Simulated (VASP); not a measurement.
Input of a VASP 6.6.1 run:

INCAR

```
SYSTEM = BeI2
ALGO = Fast
EDIFF = 1E-6
ENCUT = 520
GGA = PE
ISIF = 2
ISMEAR = -1
LASPH = .True.
LCHARG = .False.
LREAL = .False.
LWAVE = .False.
NBANDS = 15
NELM = 100
PREC = Accurate
SIGMA = 0.02
```

KPOINTS

```
k-points
0
Gamma
  8 8 8
  0 0 0
```

File POSCAR:

```
BeI2
1.0
    1.8923738974      1.0925625791      7.0032198733
   -1.8923738974      1.0925625791      7.0032198733
    0.0000000000     -2.1851251582      7.0032198733
Be I
1 2
Direct
    0.0000066448      0.0000066448      0.0000066448
    0.4141119342      0.4141119342      0.4141119342
    0.2525480877      0.2525480877      0.2525480877
```

Potentials or basis: VASP PAW PBE potentials, release 64 (Be, I).

The run is started by

```sh
$ cat potpaw_PBE.64/Be/POTCAR potpaw_PBE.64/I/POTCAR > POTCAR
$ mpirun -np 1 vasp_std > vasp.out
```

What does it give for the pressure?

0.7 GPa.

Estimate the band gap on the k mesh.

1.37 eV, indirect (least direct gap 2.07 eV).

What does it give for the largest force?

0.087 eV/Å.

Stress tensor (GPa, compression positive):
```
0.63 0.00 0.00
0.00 0.63 0.00
0.00 0.00 0.79
```

Caveat: spin-orbit coupling is left out, which moves the levels of the heavy elements. A k mesh can miss the band edges.

The PBE single point behind this (3 atoms in its input) took 3.6 min (wall time) on one MPI rank of Intel Xeon Platinum 8259CL (Skylake/Cascade Lake). The host was shared with other jobs, which can slow a run.
